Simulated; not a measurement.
The calculation used DFT PBE, scalar-relativistic, plane waves, PAW. All cells share a 420 eV cutoff and Γ-centred k meshes spaced at most about 0.3 Å⁻¹ (about 0.25 or finer for metals, 2π included). No spin polarisation.

All energies are static (0 K, no zero-point motion).

Two relaxed structures of Si7P:

A.

```
CELL_PARAMETERS angstrom
7.57948 0.00000 0.00000
-3.78974 6.56402 0.00000
0.00000 0.00000 6.55440
ATOMIC_POSITIONS crystal
Si 0.50114 0.49885 0.81707
Si 0.50114 0.49885 0.18293
Si 0.66667 0.33333 0.68377
Si 0.66667 0.33333 0.31623
Si 0.50114 0.00229 0.18293
Si 0.50114 0.00229 0.81707
Si 0.66460 0.83230 0.31951
Si 0.16770 0.83230 0.31951
Si 0.16770 0.33540 0.31951
Si 0.16770 0.33540 0.68049
Si 0.16770 0.83230 0.68049
Si 0.66460 0.83230 0.68049
Si 0.99771 0.49885 0.81707
Si 0.99771 0.49885 0.18293
P 0.00000 0.00000 0.21724
P 0.00000 0.00000 0.78276
```

B.

```
CELL_PARAMETERS angstrom
3.80149 2.19479 6.47384
-3.80149 2.19479 6.47384
0.00000 -4.38958 6.47384
ATOMIC_POSITIONS crystal
Si 0.43850 0.43850 0.43850
Si 0.56150 0.56150 0.56150
Si 0.43898 0.93721 0.43898
Si 0.56102 0.06279 0.56102
Si 0.43898 0.43898 0.93721
Si 0.56102 0.56102 0.06279
Si 0.05895 0.05895 0.56257
Si 0.56257 0.05895 0.05895
Si 0.05895 0.56257 0.05895
Si 0.94105 0.94105 0.43743
Si 0.43743 0.94105 0.94105
Si 0.94105 0.43743 0.94105
Si 0.06279 0.56102 0.56102
Si 0.93721 0.43898 0.43898
P 0.92938 0.92938 0.92938
P 0.07062 0.07062 0.07062
```

Question: Which is lower in energy, and by how much?

Answer: B is lower, by 18 meV/atom. A has Si and P ordered on lonsdaleite sites, space group P-6m2 (No. 187), 20.4 Å³/atom and no gap on its mesh; B has Si and P ordered on diamond sites, space group R-3m (No. 166), 20.3 Å³/atom and no gap. A and B both hold Si–Si bonds in all directions. Even the lower one lies +0.03 eV/atom against the reference forms of the elements (uncorrected), so neither is stable at this level. In A, around Si on a site of symmetry m lie 4 Si at 2.34–2.40 Å; around Si on a site of symmetry 3m lie 4 Si at 2.34–2.41 Å; P has 3 Si at 2.30 Å and 1 P at 2.85 Å; 1 more site not described. In B, Si on a site of symmetry 3m is surrounded by 4 Si at 2.34–2.39 Å; Si on a site of symmetry m is surrounded by 4 Si at 2.34–2.39 Å; around P lie 3 Si at 2.29 Å and 1 P at 2.74 Å; 1 more site not described. Both come from invented guesses. The lowest form computed isn't among them: it has space group P-3m1 (No. 164), 21.3 Å³/atom and lies 34 meV/atom below the best shown.

For metals, differences of a few meV/atom aren't resolved. Cells relaxed within their symmetry can be saddle points. Some structure types and database cells were kept out of the candidates from the start, so a known form may be missing.
